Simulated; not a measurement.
Method: DFT PBE, scalar-relativistic, plane waves, PAW. All cells share a 420 eV cutoff and Γ-centred k meshes spaced at most about 0.3 Å⁻¹ (about 0.25 or finer for metals, 2π included). No spin polarisation.

Formation energies are uncorrected and refer to the elements' standard structures at the same level.

Temperature and zero-point effects are left out. Larger cells and other orderings weren't all tried, so the list isn't exhaustive. Spin–orbit coupling, which can matter for Bi, is left out.

A search for Li2Bi gave 4 distinct relaxed structures. Coordination counts all near atoms (those within 1.25 times the shortest distance at each site; a plus sign parts nearer from farther groups). Cells relaxed within their symmetry can be saddle points.

Task: Which structure of Li2Bi came out lowest?

Result: The one with space group P-62m (No. 189), reached from: Fe2P type (P-62m). It has a = 8.122 Å, c = 3.395 Å, 21.6 Å³/atom, no gap on the mesh. Li on its first site is surrounded by 4 Bi at 2.90–2.91 Å and 8 Li at 3.22–3.40 Å; around Li on its second site lie 5 Bi at 3.00–3.08 Å and 8 Li at 3.22–3.40 Å; Bi on a site of symmetry -6 has 3 Li at 2.90 Å, 6 Li at 3.08 Å and 2 Bi at 3.40 Å; around Bi on a site of symmetry -62m lie 9 Li at 2.91–3.00 Å and 2 Bi at 3.40 Å. Its energy over the elements is −0.50 eV/atom. A negative formation energy is needed for stability but isn't enough: competing phases decide. An observed structure of this formula, if there is one, may be missing.

```xyz
9
Lattice="8.1217 0.0000 0.0000 -4.0608 7.0336 0.0000 0.0000 0.0000 3.3954" Properties=species:S:1:pos:R:3 pbc="T T T"
Li    2.3579    0.0000    0.0000
Li    2.8819    4.9915    0.0000
Li   -1.1790    2.0420    0.0000
Li    5.1187    0.0000    1.6977
Li    1.5015    2.6006    1.6977
Li   -2.5594    4.4330    1.6977
Bi    0.0000    4.6890    0.0000
Bi    4.0608    2.3445    0.0000
Bi    0.0000    0.0000    1.6977
```

Task: How much higher is the Fd-3m structure with 21.3 Å³/atom and coordination Li 6+6, Bi 16 (reached from: cubic Laves (C15) type (Fd-3m))?

Result: 296 meV/atom. It has the cubic Laves (C15) type. It has no gap on its mesh.

Task: How much higher is the P-3m1 structure with 24.8 Å³/atom and coordination Li 3+9, Bi 6+6 (reached from: close-packed layers stacked ABC)?

Result: 284 meV/atom. It has the cadmium iodide type. It has no gap on its mesh.

Some types were kept out of the candidates beforehand, so the set may lack a known form.
